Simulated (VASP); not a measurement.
# Ni: relaxation of the cell

Ni, Fm-3m (no. 225), 1 atom in the cell. R2SCAN; PAW potentials Ni_sv_GW (PBE set).

What the run is for: choice of potentials; Relaxation passes: 2.

## Input

INCAR.step1:
```
ALGO     = Normal         # electronic algorithm
EDIFF    = 1E-7           # SCF threshold, eV
EDIFFG   = -0.005         # ionic threshold
ENCUT    = 650            # plane-wave cutoff, eV
GGA_COMPAT= F            
IBRION   = 2              # ionic algorithm
ISIF     = 3              # what is computed and relaxed
ISMEAR   = 1              # smearing method
ISPIN    = 2              # spin polarisation
KPAR     = 4            
LASPH    = T              # aspherical terms in the spheres
LCHARG   = F              # write CHGCAR
LMAXMIX  = 4              # l up to which the mixer works
LMIXTAU  = T            
LORBIT   = 11             # projections on sites
LREAL    = F              # projectors in reciprocal space
LWAVE    = F              # write WAVECAR
MAGMOM   = 1              # initial moments
METAGGA  = R2SCAN         # meta-GGA
NELM     = 200            # most SCF steps
NELMIN   = 4            
NSW      = 60             # ionic steps
PREC     = Accurate       # precision mode
SIGMA    = 0.1            # smearing width, eV
```

INCAR.step3, as INCAR.step1 but for:
```
- EDIFFG = -0.005
- IBRION = 2
- ISIF = 3
- NELMIN = 4
- NSW = 60
+ ISIF = 2
```

KPOINTS:
```
k-points
0
Gamma
  16 16 16
```

POSCAR.step1:
```
Ni
1.0
    0.0000000000      1.7375729330      1.7375729330
    1.7375729330      0.0000000000      1.7375729330
    1.7375729330      1.7375729330      0.0000000000
Ni
1
Direct
    0.0000000000      0.0000000000      0.0000000000
```

Commands (each step's output is kept before the next begins):
```
cat potpaw_PBE.64/Ni_sv_GW/POTCAR > POTCAR
cp INCAR.step1 INCAR
cp POSCAR.step1 POSCAR
mpirun -np 4 vasp_std > vasp.out
cp CONTCAR POSCAR
mpirun -np 4 vasp_std > vasp.out
cp CONTCAR POSCAR
cp INCAR.step3 INCAR
mpirun -np 4 vasp_std > vasp.out
```

## Result

- Volume (A^3): 10.370
- Pressure left (GPa): -0.01
- Ionic steps: 9
- SCF steps in all: 135

Ionic steps (each pass sets up its plane waves anew for its first cell):

| Pass | Step | Energy (eV) | Volume (A^3/atom) | Pressure (GPa) | SCF steps |
|---|---|---|---|---|---|
| 1 | 1 | -12.89536 | 10.4920 | -2.54 | 18 |
| 1 | 2 | -12.89513 | 10.2411 | 3.40 | 17 |
| 1 | 3 | -12.89643 | 10.3669 | 0.31 | 13 |
| 1 | 4 | -12.89642 | 10.3802 | -0.10 | 8 |
| 1 | 5 | -12.89642 | 10.3769 | 0.04 | 9 |
| 2 | 6 | -12.89416 | 10.3769 | -0.17 | 20 |
| 2 | 7 | -12.89418 | 10.3604 | 0.23 | 12 |
| 2 | 8 | -12.89417 | 10.3636 | 0.15 | 8 |
| 2 | 9 | -12.89417 | 10.3698 | 0.00 | 10 |

The volume after each pass is 10.3769, 10.3698 A^3/atom.

VASP 6.6.1 took 302 s on 4 cores (Intel Xeon 6975P-C (Granite Rapids)), a shared host.
